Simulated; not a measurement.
Computed with DFT PBE, scalar-relativistic, plane waves, PAW. Settings: cutoff 420 eV, Γ-centred meshes spaced at most about 0.3 Å⁻¹, and about 0.25 Å⁻¹ or finer for metals (2π included), Gaussian smearing. No spin polarisation.

These are static total energies at zero pressure.

Question: Order these relaxed structures of SiBi2Te5 by energy, lowest first, with the energy over the lowest of them.
A.

```
Si Bi Te
1.0
     7.36419    0.00000    0.00000
     0.00000    7.36419    0.00000
     0.00000    0.00000    6.94485
Si Bi Te
1 2 5
Direct
  0.00000 0.00000 0.03289
  0.50000 0.00000 0.90677
  0.00000 0.50000 0.90677
  0.24938 0.24938 0.13916
  0.75062 0.75062 0.13916
  0.75062 0.24938 0.13916
  0.24938 0.75062 0.13916
  0.00000 0.00000 0.67720
```

B.

```
Si Bi Te
1.0
    -4.01070    4.01070    4.23496
     4.01070   -4.01070    4.23496
     4.01070    4.01070   -4.23496
Si Bi Te
1 2 5
Direct
  0.01843 0.01843 0.00000
  0.78869 0.28869 0.50000
  0.28869 0.78869 0.50000
  0.71422 0.18512 0.00000
  0.18512 0.18512 0.47090
  0.71422 0.71422 0.52910
  0.18512 0.71422 0.00000
  0.32851 0.32851 0.00000
```

Answer: B (0 meV/atom), A (19 meV/atom). Forms: B I4mm; A P4mm. Counting Te atoms around Bi and Si (those within 1.25 times the shortest such distance or 1.15 times the sum of covalent radii, 1.27 where that leaves under three; a plus sign parts nearer from farther groups): B has Si 5, Bi 4; A has Si 1+4, Bi 4. Both come from invented guesses. Even the lowest of the cells shown lies +0.07 eV/atom against the elements.

The k mesh leaves some 4 meV/atom of noise in the energy of each metallic cell. Weakly bound directions are ill-defined at this level, which has no dispersion term (P4mm), and this can change margins and order among such cells. These runs have no spin–orbit coupling, which can matter for Bi and Te. Cells relaxed within their symmetry can be saddle points. Some types were kept out of the candidates beforehand, so the set may lack a known form.
